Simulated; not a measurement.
An input (plane waves, PAW) for YTe (zincblende structure) that has something wrong with it:

```yaml
crystal:
  lattice:
    - [0.0, 3.4251151811, 3.4251151811]
    - [3.4251151811, 0.0, 3.4251151811]
    - [3.4251151811, 3.4251151811, 0.0]
  atoms:
    - { symbol: "Y", position: [0.0, 0.0, 0.0] }
    - { symbol: Te, position: [0.25, 0.25, 0.25] }
basis:
  ecutwfc: 500
  ecutrho_ratio: 4
kpoints:
  mp_grid: { grid: [0, 8, 8] }
hamiltonian:
  xc: r2scan
scf:
  occupations: { method: gaussian, width: 0.05 }
  max_iter: 80
output:
  forces: true
  stress: true
```

Launched as:
```sh
dft run input.yaml --threads 2 --pin off --max-ram 2662MiB --backend cpu --events-out ev --progress --plain --runs-dir out
```

Question: What is wrong with it?

Answer: A k-mesh with a zero. Against the sound input: kpoints.mp_grid.grid: [8, 8, 8] → [0, 8, 8] (the cap on iterations is only a precaution).

What the program printed:

```
Error: invalid value for `kpoints.mp_grid.grid`: each dimension must be in 1..=255
```

The input was refused before any iteration. Cost: 0.13 s on 2 threads of Arm Neoverse V1, on a shared host, peak memory 0.089 GiB. The run before the change (r²SCAN, 500 eV, 8×8×8 mesh) gave:

```tsv
run	P (GPa)	gap on the mesh (eV)	cell moment (μB)	largest force component (eV/Å)
sound	0.0	metal	–	0.000
```

The start was a prototype's sites filled with these elements. The Crystallography Open Database lists the compound in space group Fm-3m (rock salt), so this is a trial structure.

Of that run: The cell is a metal with an odd number of electrons, and spin polarisation wasn't tried.
